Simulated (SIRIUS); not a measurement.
A run of SIRIUS 7.10.0:

Contents of sirius.json:

```json
{
  "control": {
    "processing_unit": "cpu",
    "verbosity": 2,
    "num_bands_to_print": 26,
    "print_forces": true,
    "print_stress": true
  },
  "parameters": {
    "electronic_structure_method": "pseudopotential",
    "xc_functionals": ["XC_GGA_X_AM05", "XC_GGA_C_AM05"],
    "gk_cutoff": 9.2,
    "pw_cutoff": 18.4,
    "ngridk": [7, 7, 7],
    "shiftk": [0, 0, 0],
    "smearing": "fermi_dirac",
    "smearing_width": 0.0018374661,
    "num_bands": 26,
    "num_mag_dims": 0,
    "num_dft_iter": 100,
    "energy_tol": 1e-08,
    "density_tol": 1e-06
  },
  "iterative_solver": {
    "type": "davidson",
    "min_tolerance": 1e-09,
    "tolerance_scale": [0.1, 0.25]
  },
  "mixer": {
    "type": "anderson",
    "beta": 0.7,
    "max_history": 8
  },
  "settings": {
    "tol_ne": 1e-10,
    "pseudo_grid_cutoff": 6.5
  },
  "unit_cell": {
    "lattice_vectors": [
      [6.72589485463, 0.0, 0.0],
      [0.0, 6.72589485463, 0.0],
      [0.0, 0.0, 6.72589485463]
    ],
    "atom_coordinate_units": "lattice",
    "atom_types": ["Pt", "Te"],
    "atom_files": {
      "Te": "Te.json",
      "Pt": "Pt.json"
    },
    "atoms": {
      "Pt": [
        [0.0, 0.0, 0.0]
      ],
      "Te": [
        [0.5, 0.5, 0.5]
      ]
    }
  }
}
```

Potentials or basis: PseudoDojo 0.4.1 PBE standard (scalar relativistic).

Command:

```console
$ upf_to_json Te.upf
$ upf_to_json Pt.upf
$ OMP_NUM_THREADS=1 sirius.scf --input=sirius.json --output=out.json --task=0
```

Hardware: 1 thread of Arm Neoverse V2, with other jobs on the host.

Q: Estimate the wall time of this run.

A: Wall time 57 s on 1 thread of Arm Neoverse V2, with other jobs on the host, peak memory 0.38 GiB. Counts: scf iterations 11, k points 20, plane waves 3911, bands 26.
